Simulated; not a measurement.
The calculation used DFT PBE, scalar-relativistic, plane waves, PAW. Settings: cutoff 420 eV, Γ-centred meshes spaced at most about 0.3 Å⁻¹, and about 0.25 Å⁻¹ or finer for metals (2π included), Gaussian smearing. No spin polarisation.

Each guess is relaxed in cell and atoms at zero pressure, on a coarse mesh first where it starts far from rest and then on a converged one. The steps can't lower the symmetry of the start, but it can rise. Energies are static (0 K, no zero-point motion).

Two unrelaxed guesses for Zr₄ScO:

A.

```
CELL_PARAMETERS angstrom
0.00000 3.54205 3.54205
3.54205 0.00000 3.54205
3.54205 3.54205 0.00000
ATOMIC_POSITIONS crystal
Zr 0.37390 0.37390 0.87830
Zr 0.87830 0.37390 0.37390
Zr 0.37390 0.37390 0.37390
Zr 0.37390 0.87830 0.37390
Sc 0.00000 0.00000 0.00000
O 0.75000 0.75000 0.75000
```

B.

```
CELL_PARAMETERS angstrom
0.00000 3.50709 3.50709
3.50709 0.00000 3.50709
3.50709 3.50709 0.00000
ATOMIC_POSITIONS crystal
Zr 0.37412 0.87763 0.37412
Zr 0.37412 0.37412 0.87763
Zr 0.87763 0.37412 0.37412
Zr 0.37412 0.37412 0.37412
Sc 0.75000 0.75000 0.75000
O 0.00000 0.00000 0.00000
```

Problem. Do they relax into the same structure? If not, which is lower?

Solution. Yes. Both fall into one structure. A: F-43m at 14.8 Å³/atom → F-43m at 22.8 Å³/atom; B: F-43m at 14.4 Å³/atom → F-43m at 22.8 Å³/atom. Conventional cell: a = 8.174 Å. Around Zr lie 6 Zr at 2.81–2.97 Å, 3 Sc at 3.38 Å and 3 O at 3.40 Å; around Sc lie 12 Zr at 3.38 Å and 4 O at 3.54 Å; O is surrounded by 12 Zr at 3.40 Å and 4 Sc at 3.54 Å (long contacts).

```cif
data_structure
_symmetry_space_group_name_H-M 'F-43m'
_symmetry_Int_Tables_number 216
_cell_length_a 8.1745
_cell_length_b 8.1745
_cell_length_c 8.1745
_cell_angle_alpha 90.000
_cell_angle_beta 90.000
_cell_angle_gamma 90.000
_cell_volume 546.23
loop_
_atom_site_label
_atom_site_type_symbol
_atom_site_symmetry_multiplicity
_atom_site_Wyckoff_symbol
_atom_site_fract_x
_atom_site_fract_y
_atom_site_fract_z
_atom_site_occupancy
Zr1 Zr 16 e 0.62140 0.12140 0.12140 1
Sc1 Sc 4 c 0.25000 0.25000 0.25000 1
O1 O 4 a 0.00000 0.00000 0.00000 1
```

Ends held by symmetry can be saddle points. This end isn't the lowest form computed: that has space group P4/mmm (No. 123) and lies 1.14 eV/atom below it. Even the lowest of the cells shown lies +0.64 eV/atom against the elements. The cell is a metal run without spin; a magnetic state may lie lower. Some structure types and database cells were kept out of the candidates from the start, so a known form may be missing.
